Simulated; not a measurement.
Single points with r2SCAN, PAW, spin-restricted, at the geometries given.

**Question.** Rank them by formation energy per atom at these unrelaxed geometries, against the elements' usual phases, most negative first.
A.
LiPt (500 eV, 6×6×6 mesh on the cell that ran, as a rule the primitive one, fermi-dirac 0.0206 eV)
```cif
data_structure
_symmetry_space_group_name_H-M 'P 1'
_symmetry_Int_Tables_number 1
_cell_length_a 2.9039
_cell_length_b 3.2227
_cell_length_c 3.1385
_cell_angle_alpha 92.603
_cell_angle_beta 88.444
_cell_angle_gamma 91.588
_cell_volume 29.32
loop_
_atom_site_label
_atom_site_type_symbol
_atom_site_fract_x
_atom_site_fract_y
_atom_site_fract_z
_atom_site_occupancy
Li1 Li 0.96134 0.96398 0.02992 1
Pt1 Pt 0.41383 0.40890 0.52367 1
```
B.
LuBe2Ge2 (500 eV, 8×8×4 mesh on the cell that ran, as a rule the primitive one, gaussian 0.0222 eV)
```cif
data_structure
_symmetry_space_group_name_H-M 'P-3m1'
_symmetry_Int_Tables_number 164
_cell_length_a 3.9098
_cell_length_b 3.9098
_cell_length_c 6.2172
_cell_angle_alpha 90.000
_cell_angle_beta 90.000
_cell_angle_gamma 120.000
_cell_volume 82.31
loop_
_atom_site_label
_atom_site_type_symbol
_atom_site_symmetry_multiplicity
_atom_site_Wyckoff_symbol
_atom_site_fract_x
_atom_site_fract_y
_atom_site_fract_z
_atom_site_occupancy
Be1 Be 2 d 0.33333 0.66667 0.64150 1
Lu1 Lu 1 a 0.00000 0.00000 0.00000 1
Ge1 Ge 2 d 0.33333 0.66667 0.25137 1
```
C.
K2NaRhF6 (500 eV, 5×5×5 mesh on the cell that ran, as a rule the primitive one, fermi-dirac 0.1 eV)
Space group Fm-3m (No. 225). a = 8.389 Å, b = 8.389 Å, c = 8.389 Å, α = 90.00°, β = 90.00°, γ = 90.00°
```tsv
atom	site	symmetry	x	y	z
Na	4b	m-3m	0.5000	0.0000	0.0000
Rh	4a	m-3m	0.0000	0.0000	0.0000
K	8c	-43m	0.2500	0.7500	0.7500
F	24e	4m.m	0.2340	0.0000	0.0000
```

**Answer.** C (-2.65 eV), A (-0.37 eV), B (-0.23 eV).

Origins: LiPt, a cell with some sites substituted; K2NaRhF6, a known structure type with other elements, at an estimated volume; LuBe2Ge2, a known structure type with other elements, at an estimated volume. Caveats for one or more cells: the k mesh is coarse if the cell is a metal.

Run times: 3 timed runs behind this (inputs of 2 to 10 atoms) took 23 s to 1.8 min of wall time each, on 1 to 2 threads of Arm Neoverse N1 (where recorded). Some hosts were shared with other jobs. The program was a development build.
